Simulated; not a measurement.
The calculation used an electronic-structure code, DFT PBE, scalar-relativistic, plane waves, PAW. Settings: cutoff 420 eV, Γ-centred meshes spaced at most about 0.3 Å⁻¹, and about 0.25 Å⁻¹ or finer for metals (2π included), Gaussian smearing. No spin polarisation in the final relaxations.

Temperature and zero-point effects are left out.

Two forms of TaP were relaxed alike.

A.

```
CELL_PARAMETERS angstrom
0.00000 2.78673 2.78673
2.78673 0.00000 2.78673
2.78673 2.78673 0.00000
ATOMIC_POSITIONS crystal
Ta 0.00000 0.00000 0.00000
P 0.75000 0.75000 0.75000
```

B.

```
CELL_PARAMETERS angstrom
4.17241 0.00000 0.00000
0.00000 4.17241 0.00000
0.00000 0.00000 5.63657
ATOMIC_POSITIONS crystal
Ta 0.50000 0.50000 0.00000
Ta 0.00000 0.00000 0.00000
P 0.50000 0.00000 0.23971
P 0.00000 0.50000 0.76029
```

Task: Which would you expect to be lower, and how large is the difference?

Result: B is lower, by 185 meV/atom. A has the zinc blende type, space group F-43m (No. 216), 21.6 Å³/atom and no gap on its mesh; B has the anti-litharge type, space group P4/nmm (No. 129), 24.5 Å³/atom and no gap. In A, Ta is surrounded by 4 P at 2.41 Å; P is surrounded by 4 Ta at 2.41 Å. In B, Ta has 4 P at 2.49 Å and 4 Ta at 2.95 Å; P is surrounded by 4 Ta at 2.49 Å. Both come from invented guesses. The part of the Crystallography Open Database at hand lists TaP in space group No. 141, which no cell shown has.

Weakly bound directions are ill-defined at this level, which has no dispersion term (P4/nmm), and this can change margins and order among such cells. These runs have no spin–orbit coupling, which can matter for Ta. Cells relaxed within their symmetry can be saddle points.

Cost: of two of the runs behind this (PBE cell relaxation; inputs of 2 to 4 atoms), the shorter needed 36 s of wall time and the longer 96 s, on one thread of Arm Neoverse V1. Launch command: `dft run input.yaml --threads 1 --pin off --max-ram 2048MiB --backend cpu --events-out ev --progress --plain --runs-dir out`. The hosts were shared with other jobs. The program was a development build.
